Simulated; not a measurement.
## Co started on a Sn site in rutile SnO2, 72 atoms, charge −1

All numbers come from an electronic-structure code (PAW, plane waves, no spin–orbit coupling) at the single k point (¼, ¼, ¼) without its symmetry partners. The atoms were relaxed with PBEsol in a fixed cell; other functionals are single points on those atoms unless said otherwise. The valence top and gap of the host come from its small cell on a dense mesh, with the band extrema sought between the mesh points, lined up by the mean potential, PBEsol gap 0.92 eV, HSE06 gap 2.75 eV. The charge correction uses an assumed dielectric constant of 12.

Cell: a = 9.538 Å, b = 9.538 Å, c = 9.636 Å, α = 90.00°, β = 90.00°, γ = 90.00°.

Nearest atoms after relaxation, from the placed atom (for vacancies from the middle of the vacant sites): O at 1.96 Å, O at 1.96 Å, O at 1.96 Å, O at 1.96 Å, O at 1.96 Å, O at 1.96 Å, Sn at 3.16 Å, Sn at 3.16 Å.

Chemical potentials μ are those of reference phases of the elements at zero temperature by the same functional (the usual solids, diamond for C, grey Sn, and the molecules H2, N2, O2, F2, Cl2, Br2 and S8).

```tsv
functional	E(defect) − E(host) − Σ nμ + q·E_VBM (eV)	monopole (eV)	alignment (eV)	formation energy at E_F = VBM (eV)	moment (μB)	wall time, shared host
PBEsol	4.46	0.18	0.11	4.75	0 (no spin)	86 s on 8 threads of Platinum 8259CL (relaxation)
```

Problem. Estimate the formation energy and moment that HSE06 gives on these atoms.

Solution. 5.03 eV at E_F = VBM (4.74 eV before the monopole term 0.18 eV and the alignment 0.11 eV), moment 0 (no spin).

HSE06 one-electron levels near the gap (the ten most localised at most), from the host's valence top, not corrected for the charge's images:

```csv
level (eV),spin,filling,atoms sharing it,element of the atom with most weight
-0.30,both,2.00,22.3,spread
0.00,both,2.00,10.1,O
0.05,both,2.00,4.8,Co
0.20,both,2.00,4.5,Co
```

The charge may sit partly in a band of the host, at the cell's one k point and not at the band edge; then the formation energy is too high and the charge correction doesn't apply as it stands.

All elements are taken at their own reference at once; growth conditions shift these energies, within the limits that competing phases set.

The runs had no spin; a d shell or close levels can favour a state with a moment.

One k point and a cell of this size can leave errors of several tenths of an eV in such numbers.
